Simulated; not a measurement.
**ZnS: a single-point run**

Aim: a sound single-point run of ZnS. The structure is shown as the input types it. The cell is built on a prototype (CsCl type) and needn't be the phase found in nature.

Computed with an electronic-structure code (density functional or hybrid calculation with the settings of its input, plane waves (as first typed), unless a step's input says otherwise).

2 further runs of the same task are left out: 2 that didn't finish.

## Step 1: The starting structure

It takes space group Pm-3m (No. 221, cubic). Conventional cell: a = 3.179 Å, b = 3.179 Å, c = 3.179 Å, α = 90.00°, β = 90.00°, γ = 90.00°. Zn (site symmetry m-3m) is surrounded by 8 S at 2.75 Å. Around S (site symmetry m-3m) lie 8 Zn at 2.75 Å.

As a file:

```
Zn S
1.0
     3.17923    0.00000    0.00000
     0.00000    3.17923    0.00000
     0.00000    0.00000    3.17923
Zn S
1 1
Direct
  0.00000 0.00000 0.00000
  0.50000 0.50000 0.50000
```

## Step 2: The run

File input.yaml:

```yaml
crystal:
  lattice:
    - [3.179233844, 0.0, 0.0]
    - [0.0, 3.179233844, 0.0]
    - [0.0, 0.0, 3.179233844]
  atoms:
    - { symbol: Zn, position: [0.0, 0.0, 0.0] }
    - { symbol: S, position: [0.5, 0.5, 0.5] }
kpoints:
  mp_grid: { grid: [6, 6, 6] }
hamiltonian:
  xc: pbe
scf:
  occupations: { method: fermi_dirac, width: 0.02 }
  n_extra_bands: 4
  max_iter: 81
output:
  forces: true
  stress: true
  eigenvalues: true
basis:
  ecutrho_ratio: 2
```

On the command line:

```bash
dft run input.yaml --threads 4 --pin off --max-ram 3686MiB --backend cpu --events-out ev --progress --plain --runs-dir out
```

Output:

```text
Warning: basis.ecutrho_ratio = 2 (ecutrho = 840 eV) is below the records' recommended 1680 eV
settings of this run that can trade accuracy for cost: basis.ecutrho_ratio < 4. Do not mix this run's numbers with those of runs without the same settings; the input reference describes each key
Warning: RAYON_NUM_THREADS=4 ignored (pool sized by the plan → 4); use --threads N
scf.n_extra_bands = 4 over 9 filled bands (N_el = 18.0): the run solves 13 bands
Engine: dft, x86_64-unknown-linux-gnu
Pseudopotentials: kind: paw
Pseudopotential: Zn, paw, valence charge 12, recommended cutoff 420 eV (normal), Zn.paw
Pseudopotential: S, paw, valence charge 6, recommended cutoff 420 eV (normal), S.paw
Functional definition: PBE
  parameter kappa = 0.804
  parameter beta = 0.06672455060314922
  exchange = pbe_x(kappa = kappa, mu = beta*pi^2/3)
  correlation = pbe_c(beta = beta)
Crystal: 2 atoms, lattice volume = 32.134 Å³
Basis set: ecut = 420 eV, 619 PW (Γ), exchange–correlation on 36×36×36 points (8 copies of the dense FFT grid, shifted against one another)
Bands: 13, of which v1, the nominal top of the filled ones, is band 9 counted from 1 (8 counted from 0)
Symmetry: 48 space group operations
Space group: Pm-3m (ITA 221), of the structure as read, at distance tolerance 3.2e-5 Å
k-points: 20 of 216
Non-local potential: Zn, projectors of the file, l = 0: 2, l = 1: 2, l = 2: 3, l = 3: 1
Non-local potential: S, projectors of the file, l = 0: 2, l = 1: 2, l = 2: 2
PAW form: soft (Blöchl's): semilocal exchange-correlation on the pseudo side does not see the compensation charge
PAW one-centre angular grid: Zn, 590 points (default); XC on 64 Gauss nodes
PAW one-centre angular grid: S, 110 points (default); XC on 64 Gauss nodes
Initial density: superposition of atomic densities (neutral atoms: chi_scale 0, normalization atom), corrected by the library's trained network
Initial wavefunctions: pseudopotential atomic-orbital guess
Functional: x = pbe(κ = 0.804, μ = 0.2195149727645171), c = pbe(β = 0.06672455060314922)
SCF iter   1: F=—  HF=-4220.793642 eV  |F-HF|=—  |Δ(HF+E_count)|=         —  Δρ=1.93e-3  dr2=2.29e-3  ethr=1.77e-3  ⟨swp⟩=6.1  Hψ=1476  notcnv=0
preconditioner: auto → none  [metal: Δε(μ)=0.025 eV  Ē_g=11.878 eV  σ=0.020 eV  W_gap=0.29  n_scr=6 (ndim 8)  ℏωp=27.8 eV  f_vac=0.000  D(μ)=4.41/eV (n_scr^D=80)  sad-step TF]
SCF iter   2: F=—  HF=-4220.793815 eV  |F-HF|=—  |Δ(HF+E_count)|=   1.73e-4  Δρ=1.81e-3  dr2=1.49e-3  ethr=1.27e-5  ⟨swp⟩=2.6  Hψ=609  notcnv=0
SCF iter   3: F=—  HF=-4220.793697 eV  |F-HF|=—  |Δ(HF+E_count)|=   1.18e-4  Δρ=9.26e-4  dr2=5.55e-4  ethr=8.25e-6  ⟨swp⟩=1.2  Hψ=280  notcnv=0
SCF iter   4: F=—  HF=-4220.793635 eV  |F-HF|=—  |Δ(HF+E_count)|=   6.19e-5  Δρ=1.61e-4  dr2=4.54e-6  ethr=3.08e-6  ⟨swp⟩=1.1  Hψ=263  notcnv=0
SCF iter   5: F=—  HF=-4220.793766 eV  |F-HF|=—  |Δ(HF+E_count)|=   1.31e-4  Δρ=4.62e-5  dr2=5.63e-7  ethr=2.52e-8  ⟨swp⟩=2.0  Hψ=438  notcnv=0
SCF iter   6: F=—  HF=-4220.793767 eV  |F-HF|=—  |Δ(HF+E_count)|=   7.40e-7  Δρ=2.81e-5  dr2=1.78e-7  ethr=5.56e-10  ⟨swp⟩=5.0  Hψ=1226  notcnv=0
SCF iter   7: F=-4220.793767 eV  HF=-4220.793767 eV  |F-HF|=2.02e-8  |Δ(HF+E_count)|=   3.36e-8  Δρ=9.07e-6  dr2=2.75e-8  ethr=5.56e-10  ⟨swp⟩=3.9  Hψ=811  notcnv=0
SCF 1 converged in 7 iterations: F = -4220.793767 eV  dr2 = 2.75e-8
SCF converged after 7 iterations
Free energy (F): -4220.793767 eV
Harris-Foulkes:  -4220.793767 eV  (|F-HF|=2.02e-8)
Internal energy: -4220.788356 eV  (E = F + TS)
E sigma→0 (E₀):  -4220.791061 eV
Entropy (-TS):   -0.005411 eV (-2.706 meV/atom)
Fermi energy:    9.424773 eV
--- Per-component energies (eV) ---
  E_band       = 54.904934
  E_kinetic    = 236.840400
  E_local      = -1759.378569  (includes V_loc(G=0)·N_el)
  E_nonlocal   = 645.668221
  E_hartree    = 738.228009
  E_xc         = -233.010082
  E_vxc        = -137.788133  (∫ρ·V_xc dr)
  E_paw        = -2430.978558  (= ΣΔE_a)
  E_vpaw       = -406.839015  (= ΣTr[D̂ρ^β])
  E_aug_tail   = -0.057074  (compensation charges beyond the density's cutoff)
  E_ewald      = -1418.100703
  E_smearing   = -0.005411  (= −TS)
  E_closure    = -0.000000  (closes the sum)
  Σ components = -4220.793767   (vs F -4220.793767, Δ=0.00e0)
--- Forces (eV/Å), atoms counted from 1 ---
  atom   1  Zn    -0.00000000    -0.00000000     0.00000000
  atom   2  S      0.00000000     0.00000000     0.00000000
  max |Σ_I F_I| component: 2.15e-27 eV/Å
--- Stress (GPa, compression-positive) ---
        1.361339       0.000000      -0.000000
       -0.000000       1.361339       0.000000
        0.000000       0.000000       1.361339
  P = ⅓ Tr σ = 1.3613 GPa (13.613 kbar)
--- Band table (eV; the first three rows and the last of 20) ---
  k-point 0: bands = ["-5.2245", "2.2206", "2.2206", "2.6235", "2.6235", "2.6235", "8.0073", "8.0073", "8.0073", "8.8235", "15.4099", "15.4099", "21.5974"]
  k-point 1: bands = ["-4.9449", "2.2352", "2.2374", "2.5613", "2.5613", "2.6287", "5.6545", "8.3040", "8.3040", "10.4233", "15.6636", "16.5843", "19.7473"]
  k-point 2: bands = ["-4.2444", "1.9341", "2.2711", "2.4456", "2.4456", "2.6390", "3.6009", "8.9853", "8.9853", "11.8502", "15.9342", "16.3309", "17.4601"]
  k-point 19: bands = ["-1.6436", "1.8599", "1.8599", "1.8599", "2.7684", "2.7684", "6.6852", "6.6852", "6.6852", "10.5946", "10.5946", "10.5946", "11.6415"]
settings of this run that can trade accuracy for cost: basis.ecutrho_ratio < 4. Do not mix this run's numbers with those of runs without the same settings; the input reference describes each key
```

Run time: 1.1 s. Hardware: 4 threads of an x86-64 CPU, shared host; peak memory 0.32 GiB.

## Step 3: Checking the result

This run ends as converged, with warnings (cutoff below recommended). Its log warns: «basis.ecutrho_ratio = 2 (ecutrho = 840 eV) is below the records' recommended 1680 eV»

Look at the input: basis.ecutrho_ratio is 2. The grid or cutoff for the density and potential is too coarse for the wavefunction basis: a density holds Fourier components up to twice the waves' wavevector.

The test: delete basis.ecutrho_ratio (the default then holds).

## Step 4: Second run, to compare

Other changes include scf.max_iter.

input.yaml, as its differences from that of step 2:

```diff
@@ -15,3 +15,2 @@
   n_extra_bands: 4
-  max_iter: 81
 output:
@@ -20,3 +19 @@
   eigenvalues: true
-basis:
-  ecutrho_ratio: 2
```

On the command line:

```bash
dft run input.yaml --threads 4 --pin off --max-ram 3686MiB --backend cpu --events-out ev --progress --plain --runs-dir out
```

From the output:

```text
[...]
Basis set: ecut = 420 eV, 619 PW (Γ), exchange–correlation on 48×48×48 points (8 copies of the dense FFT grid, shifted against one another)
[...]
k-points: 20 of 216
[...]
SCF iter   1: F=—  HF=-4220.782156 eV  |F-HF|=—  |Δ(HF+E_count)|=         —  Δρ=1.95e-3  dr2=2.32e-3  ethr=1.77e-3  ⟨swp⟩=5.7  Hψ=1481  notcnv=0
preconditioner: auto → none  [metal: Δε(μ)=0.024 eV  Ē_g=11.877 eV  σ=0.020 eV  W_gap=0.29  n_scr=6 (ndim 8)  ℏωp=27.8 eV  f_vac=0.000  D(μ)=4.41/eV (n_scr^D=80)  sad-step TF]
SCF iter   2: F=—  HF=-4220.782316 eV  |F-HF|=—  |Δ(HF+E_count)|=   1.60e-4  Δρ=1.84e-3  dr2=1.49e-3  ethr=1.29e-5  ⟨swp⟩=2.5  Hψ=612  notcnv=0
[...]
SCF iter   6: F=—  HF=-4220.782175 eV  |F-HF|=—  |Δ(HF+E_count)|=   8.54e-7  Δρ=3.18e-5  dr2=2.18e-7  ethr=5.56e-10  ⟨swp⟩=5.1  Hψ=1227  notcnv=0
SCF iter   7: F=-4220.782175 eV  HF=-4220.782175 eV  |F-HF|=5.10e-9  |Δ(HF+E_count)|=   6.33e-8  Δρ=4.24e-6  dr2=7.26e-9  ethr=5.56e-10  ⟨swp⟩=3.0  Hψ=1017  notcnv=0
[...]
SCF converged after 7 iterations
Free energy (F): -4220.782175 eV
[...]
E sigma→0 (E₀):  -4220.779469 eV
[...]
Fermi energy:    9.424792 eV
[...]
  P = ⅓ Tr σ = 1.0038 GPa (10.038 kbar)
[...]
```

Wall time 1.4 s (4 threads of an x86-64 CPU, shared host); peak memory 0.31 GiB.

| run | ending | energy change | pressure (GPa) | gap (eV) | force (eV/Å) | cycles | time |
| --- | --- | --- | --- | --- | --- | --- | --- |
| first try | converged | -5.8 meV/atom | 1.4 | 0.00 | 0.00 | 7 | 1.1 s |
| second try | converged | 0 | 1.0 | 0.00 | 0.00 | 7 | 1.4 s |

## Step 5: Outcome

| quantity | value |
| --- | --- |
| first try | converged, 7 SCF cycles |
| fault in the input | density grid too coarse |
| second try | converged, 7 SCF cycles |
| energy (zero set by the potentials) | -4220.7822 eV |
| pressure | 1.00 GPa |
| gap on the mesh | none (metal on this mesh) |
| largest force | 0.000 eV/Å |

In words: Both runs converge, but the first lies -5.8 meV/atom from the second; on mending, the pressure goes from 1.4 to 1.0 GPa. The second, on usual settings, is the one to trust of the two, though its own convergence isn't tested here.
